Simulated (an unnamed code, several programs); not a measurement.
ZnSnP2, ordered on the zincblende lattice (R3m) with 4 atoms a cell, relaxed with PBE in the unnamed code (plane waves, PAW): space group R3m (No. 160), trigonal; conventional cell a = 4.039 Å, c = 19.767 Å, 23.27 Å³ an atom. Around Zn lie 4 P at 2.38–2.50 Å; around Sn lie 4 P at 2.49–2.59 Å; around P lie 3 Zn at 2.38 Å and 1 Sn at 2.49 Å; around P lie 1 Zn at 2.50 Å and 3 Sn at 2.59 Å. The cell was then scaled with its shape and fractional coordinates held, which makes it stiffer than a relaxed compression. All values are calculated for a non-magnetic cell, which may be hypothetical.

```
V (Å³/atom)  E (meV/atom)
     21.875         19.51
     22.573          4.69
     23.271          0.00
     24.667         15.02
```

(1) Pass a cubic E = c₀ + c₁u + c₂u² + c₃u³, with u = V − 23.096 Å³, through these points.

(2) Where is the minimum, and what bulk modulus follows?

(3) Predict the energy and the pressure at the withheld volume, 23.969 Å³.

Answers

(1) c₀ = 0.31, c₁ = -3.346, c₂ = 9.245, c₃ = -0.7339 (meV and Å³).

(2) dE/du = 0 at u = +0.185, so V₀ = 23.28 Å³. B = V₀ d²E/dV² = 23.28 × (2c₂ + 6c₃u) = 23.28 × 17.674 = 411 meV/Å³, and 1 meV/Å³ is 0.16022 GPa: 66 GPa. A third-order Birch-Murnaghan fit to all five points gives 23.28 Å³ and 65 GPa.

(3) With u = +0.873: E ≈ 3.95 meV and P = −dE/dV ≈ -1.78 GPa. The run gives 3.89 meV and, from its stress, -1.77 GPa.

Run times: 5 of the runs behind this (PBE single point; inputs of 4 atoms) took 3.6 to 3.9 s of wall time each (median 3.7 s), on 2 threads of Arm Neoverse V1. Launch command: `dft run input.yaml --threads 2 --pin off --max-ram 2764MiB --backend cpu --events-out ev --progress --plain --runs-dir out`. The hosts were shared, so the times are rough. The unnamed code was a development build.
